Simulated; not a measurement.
**Au at a changed volume: Field gradients at the nuclei**

The cell is an entry of the Crystallography Open Database (COD), relaxed with PBE at fixed cell and then changed (volume scaled by 0.96, ions relaxed).

```
CELL_PARAMETERS angstrom
2.86081 0.00000 0.00000
-1.43040 2.47753 0.00000
0.00000 0.00000 4.81405
ATOMIC_POSITIONS crystal
Au 0.33333 0.66667 0.75000
Au 0.66667 0.33333 0.25000
```

Atoms are numbered from 1 in the order listed; like atoms form one site, named after its first atom.

The numbers come from a DFT calculation (PBE, plane waves and PAW, scalar-relativistic, 420 eV cutoff, Γ-centred 18×18×10 k-points, Fermi–Dirac smearing 0.05 eV).

Conventions: |V_zz| ≥ |V_yy| ≥ |V_xx|, η = (V_xx − V_yy)/V_zz, C_Q = eQV_zz/h. Directions are in the Cartesian axes of the cell vectors above, for the atom listed; none is given where the gradient is under 0.02 or η is above 0.95.

```csv
site,first atom,first shell,V_zz (10²¹ V/m²),η,"direction of V_zz (x, y, z)"
Au,1,12 Au at 2.86–2.92 Å,1.53,0.00,0.00 0.00 1.00
```

An axis of threefold or higher order runs through Au, so V_zz lies along it and η is zero.

The run finds no gap above 0.1 eV (a metal, or nearly one), so the gradients can move by 10 % or more with the k-mesh. Spin–orbit coupling is left out, which by the program's warning shifts gradients at and beside heavy atoms such as Au by some per cent, and by up to a factor of two. At this changed cell the PBE pressure is 9 GPa.

Cost: the run behind this (2 atoms in its input) took 12 s (wall time) on one thread of Arm Neoverse V1, with a peak memory of 0.47 GiB. Command: `dft run input.yaml --threads 1 --pin off --max-ram 3072MiB --backend cpu --events-out ev --progress --plain --runs-dir out`. The host was shared, and the program was a development build.
